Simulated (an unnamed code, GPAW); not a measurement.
## A script for SnGeTe$_{2}$ (PBE in single-zeta orbitals)

These are simulated results from GPAW 26.7.0, not measurements. The cell was built from a prototype and was relaxed with r2SCAN in plane waves (unnamed code). It may be hypothetical. All runs are without spin polarisation.

The symmetry is P4/mmm (No. 123, tetragonal); conventional cell a = 4.371 Å, c = 6.189 Å, 29.57 Å³ an atom. Ge is surrounded by 6 Te at 3.09 Å; Te is surrounded by 4 Sn at 3.09 Å and 2 Ge at 3.09 Å; Sn is surrounded by 6 Te at 3.09 Å; Te is surrounded by 4 Ge at 3.09 Å and 2 Sn at 3.09 Å.

The basis is minimal: single zeta, one radial function for each shell that the log's basis lists. It describes the filled bands fairly and the empty ones poorly.

The script, run.py:

```python
import json
from ase import Atoms
from gpaw import GPAW, PW, FermiDirac

atoms = Atoms(['Ge', 'Te', 'Sn', 'Te'],
              cell=[[4.37144, 0.0, 0.0], [0.0, 4.37144, 0.0], [0.0, 0.0, 6.188756]],
              scaled_positions=[[-0.0, -0.0, 0.0], [-0.0, -0.0, 0.5], [0.5, 0.5, 0.5], [0.5, 0.5, 0.0]],
              pbc=True)
calc = GPAW(mode='lcao', basis='sz(dzp)', h=0.2, xc='PBE', kpts={'size': (4, 4, 4), 'gamma': True},
            occupations=FermiDirac(0.02), maxiter=100, legacy_gpaw=True, txt='gpaw.txt')
atoms.calc = calc
res = {'energy': atoms.get_potential_energy(force_consistent=True)}
res['electrons'] = calc.get_number_of_electrons()
res['k'] = calc.get_ibz_k_points().tolist()
res['levels'] = [calc.get_eigenvalues(kpt=i).tolist() for i in range(len(res['k']))]
points = [[0.0, 0.0, 0.0], [0.0, 0.5, 0.0], [0.5, 0.5, 0.0], [0.0, 0.0, 0.5], [0.0, 0.5, 0.5], [0.5, 0.5, 0.5], [0.0, 0.5, 0.45], [0.05, 0.5, 0.5]]
bands = calc.fixed_density(kpts=points, symmetry='off', txt='bands.txt')
res['points'] = [bands.get_eigenvalues(kpt=i).tolist() for i in range(len(points))]
json.dump(res, open('results.json', 'w'))
print('free energy (eV):', round(res['energy'], 5))
```

Command: `python run.py`.

The log gpaw.txt, trimmed of paths, versions and times, then the last line on the terminal. An iter line gives the energy in eV and the logarithms of the changes of orbitals (plane waves alone) and density (c: converged):

```
___ ___ ___ _ _ _
 |   |   |_  | | | |

 | | | | | . | | | |

 |__ |  _|___|_____|  26.7.0
 |___|_|

Input parameters:
  basis: sz(dzp)
  h: 0.2
  kpts: {gamma: True,
         size: (4, 4, 4)}
  maxiter: 100
  mode: lcao
  occupations: {fixmagmom: False,
                name: fermi-dirac,
                width: 0.02}
  xc: PBE

System changes: positions, numbers, cell, pbc, initial_charges, initial_magmoms

Initialize ...

species:
  Ge:
    name:    Germanium
    Z:       32.0
    valence: 4
    core:    28
    charge:  0.0  # [|e|]
    compensation charges:
      type: gauss
      rc: 0.32  # [Å]
      lmax: 2
    cutoffs:
      filter: 1.77  # [Å]
      core: 3.42  # [Å]
    projectors
    | kind |    occ | energy [eV] | rcut [Å] |

    |------|--------|-------------|----------|

    |   4s |  2.000 |     -11.726 |    1.005 |

    |   4p |  2.000 |      -3.896 |    1.005 |

    |    s |        |      15.485 |    1.005 |

    |    p |        |      23.315 |    1.005 |

    |    d |        |       0.000 |    1.005 |

    LCAO basis set for Ge:
      Name: sz(dzp)
      Number of radial functions: 2
      Number of spherical harmonics: 4
        l=0, rc=6.6406 Bohr: 4s-sz confined orbital
        l=1, rc=8.9688 Bohr: 4p-sz confined orbital
      Number of RI-basis functions 0

  Te:
    name:    Tellurium
    Z:       52.0
    valence: 6
    core:    46
    charge:  0.0  # [|e|]
    compensation charges:
      type: gauss
      rc: 0.36  # [Å]
      lmax: 2
    cutoffs:
      filter: 2.09  # [Å]
      core: 3.17  # [Å]
    projectors
    | kind |    occ | energy [eV] | rcut [Å] |

    |------|--------|-------------|----------|

    |   5s |  2.000 |     -15.089 |    1.180 |

    |   5p |  4.000 |      -5.955 |    1.196 |

    |    s |        |      12.123 |    1.180 |

    |    p |        |      21.256 |    1.196 |

    |    d |        |       0.000 |    1.238 |

    LCAO basis set for Te:
      Name: sz(dzp)
      Number of radial functions: 2
      Number of spherical harmonics: 4
        l=0, rc=6.2500 Bohr: 5s-sz confined orbital
        l=1, rc=8.0156 Bohr: 5p-sz confined orbital
      Number of RI-basis functions 0

  Sn:
    name:    Tin
    Z:       50.0
    valence: 14
    core:    36
    charge:  0.0  # [|e|]
    compensation charges:
      type: gauss
      rc: 0.38  # [Å]
      lmax: 2
    cutoffs:
      filter: 2.23  # [Å]
      core: 2.35  # [Å]
    projectors
    | kind |    occ | energy [eV] | rcut [Å] |

    |------|--------|-------------|----------|

    |   5s |  2.000 |     -10.538 |    1.201 |

    |   5p |  2.000 |      -3.696 |    1.270 |

    |   4d | 10.000 |     -25.845 |    1.185 |

    |    s |        |      16.674 |    1.201 |

    |    p |        |      23.515 |    1.270 |

    |    d |        |       1.367 |    1.185 |

    LCAO basis set for Sn:
      Name: sz(dzp)
      Number of radial functions: 3
      Number of spherical harmonics: 9
        l=0, rc=7.1250 Bohr: 5s-sz confined orbital
        l=1, rc=9.5469 Bohr: 5p-sz confined orbital
        l=2, rc=4.0625 Bohr: 4d-sz confined orbital
      Number of RI-basis functions 0

Reference energy: -594689.698027  # eV

Spin-paired calculation

Convergence criteria:
 Maximum [total energy] change in last 3 cyles: 0.0005 eV / valence electron
 Maximum integral of absolute [dens]ity change: 0.0001 electrons / valence electron
 Maximum integral of absolute [eigenst]ate change: 4e-08 eV^2 / valence electron
 Maximum number of scf [iter]ations: 100
 (Square brackets indicate name in SCF output, whereas a 'c' in
 the SCF output indicates the quantity has converged.)

Symmetries present (total): 16

  ( 1  0  0)  ( 1  0  0)  ( 1  0  0)  ( 1  0  0)  ( 0  1  0)  ( 0  1  0)
  ( 0  1  0)  ( 0  1  0)  ( 0 -1  0)  ( 0 -1  0)  ( 1  0  0)  ( 1  0  0)
  ( 0  0  1)  ( 0  0 -1)  ( 0  0  1)  ( 0  0 -1)  ( 0  0  1)  ( 0  0 -1)

  ( 0  1  0)  ( 0  1  0)  ( 0 -1  0)  ( 0 -1  0)  ( 0 -1  0)  ( 0 -1  0)
  (-1  0  0)  (-1  0  0)  ( 1  0  0)  ( 1  0  0)  (-1  0  0)  (-1  0  0)
  ( 0  0  1)  ( 0  0 -1)  ( 0  0  1)  ( 0  0 -1)  ( 0  0  1)  ( 0  0 -1)

  (-1  0  0)  (-1  0  0)  (-1  0  0)  (-1  0  0)
  ( 0  1  0)  ( 0  1  0)  ( 0 -1  0)  ( 0 -1  0)
  ( 0  0  1)  ( 0  0 -1)  ( 0  0  1)  ( 0  0 -1)

64 k-points: 4 x 4 x 4 Monkhorst-Pack grid + [1/8,1/8,1/8]
18 k-points in the irreducible part of the Brillouin zone
       k-points in crystal coordinates                weights
   0:     0.00000000    0.00000000    0.00000000          1/64
   1:     0.00000000    0.00000000    0.25000000          2/64
   2:     0.00000000    0.00000000    0.50000000          1/64
   3:     0.25000000    0.00000000    0.00000000          4/64
   4:     0.25000000    0.00000000    0.25000000          8/64
   5:     0.25000000    0.00000000    0.50000000          4/64
   6:     0.25000000    0.25000000    0.00000000          4/64
   7:     0.25000000    0.25000000    0.25000000          8/64
   8:     0.25000000    0.25000000    0.50000000          4/64
   9:     0.50000000    0.00000000    0.00000000          2/64
          ...
  17:     0.50000000    0.50000000    0.50000000          1/64

Wave functions: LCAO
  Diagonalizer: Serial LAPACK
  Atomic Correction: dense with blas
  Data-type: complex

Occupation numbers: Fermi-Dirac:
  width: 0.0200  # eV

Eigensolver
   LCAO using direct dense diagonalizer

Densities:
  Coarse grid: 20*20*32 grid
  Fine grid: 40*40*64 grid
  Total Charge: 0.000000

Density mixing:
  Method: separate
  Backend: msr1
  Linear mixing parameter: 0.05
  old densities: 10
  Width of damping distribution: 1.1
  Damping of long wavelength oscillations: 20

Hamiltonian:
  XC and Coulomb potentials evaluated on a 40*40*64 grid
  Using the PBE Exchange-Correlation functional
  Interpolation: tri-quintic (5. degree polynomial)
  Poisson solver: FastPoissonSolver using
    Stencil: 6*3+1=19 point O(h^6) finite-difference Laplacian
    FFT axes: [np.int64(0), np.int64(1), np.int64(2)]
    FST axes: []

XC parameters: PBE with 2 nearest neighbor stencil

Total number of cores used: 1

Number of atoms: 4
Number of atomic orbitals: 21
Number of bands in calculation: 21
Number of valence electrons: 30
Bands to converge: occupied

... initialized

Initializing position-dependent things.

Density initialized from atomic densities
    .----------.
   /|          |

  / |          |

 *  |          |

 |  |          |

 |  |   Sn     |

 |  |          |

 Te |          |

 |  .----------.
 | /    Te    /
 |/          /
 Ge---------*
Positions:
   0 Ge     0.000000    0.000000    0.000000    ( 0.0000,  0.0000,  0.0000)
   1 Te     0.000000    0.000000    3.094378    ( 0.0000,  0.0000,  0.0000)
   2 Sn     2.185720    2.185720    3.094378    ( 0.0000,  0.0000,  0.0000)
   3 Te     2.185720    2.185720    0.000000    ( 0.0000,  0.0000,  0.0000)

Unit cell:
           periodic     x           y           z      points  spacing
  1. axis:    yes    4.371440    0.000000    0.000000    20     0.2186
  2. axis:    yes    0.000000    4.371440    0.000000    20     0.2186
  3. axis:    yes    0.000000    0.000000    6.188756    32     0.1934

  Lengths:   4.371440   4.371440   6.188756
  Angles:   90.000000  90.000000  90.000000

Effective grid spacing dv^(1/3) = 0.2098

iter:   1   -13.326448        c
iter:   2   -13.317790        c -1.56
iter:   3   -13.257490        c -1.59
iter:   4   -13.255215        c -2.36
iter:   5   -13.255152c       c -3.12
iter:   6   -13.255153c       c -3.90
iter:   7   -13.255154c       c -4.16c

Converged after 7 iterations.

Energy contributions relative to reference atoms: (reference = -594689.698027)

Kinetic:        +99.168983
Potential:      -92.614808
External:        +0.000000
XC:             -19.889969
Entropy (-ST):   -0.001842
Local:           +0.081561
SIC:             +0.000000
--------------------------
Free energy:    -13.256075
Extrapolated:   -13.255154

Showing only first 2 kpts
 Kpt  Band  Eigenvalues  Occupancy
  0    13      4.44309    2.00000
  0    14      4.46174    2.00000
  0    15      9.86283    0.00000
  0    16      9.87923    0.00000

  1    13      4.12653    2.00000
  1    14      5.59166    2.00000
  1    15      8.01908    0.00000
  1    16     10.01607    0.00000

Fermi level: 6.71097

Gap: 0.040 eV
Transition (v -> c):
  (s=0, k=11, n=14, [0.50, 0.00, 0.50]) -> (s=0, k=11, n=15, [0.50, 0.00, 0.50])
No difference between direct/indirect transitions

free energy (eV): -13.25607
```

The gap in the log is over the mesh alone; results.json adds the listed points. PBE in single-zeta orbitals gives no gap at the points read. On the same cell, plane-wave PBE (unnamed code, 6×6×4 k points and the special points) gives no gap at the points read and r2SCAN a level spacing of 0.01 eV, too small to call a gap; on shared hosts these took about 7 and 17 core-seconds on the 4-atom cell. Spin-orbit coupling, left out in all these runs, can cut or reorder the gap by tenths of an eV, up to about 1 eV with Pb or Bi.

No spin-orbit coupling is included; it can move band edges with weight on the heavy atoms by tenths of an eV.
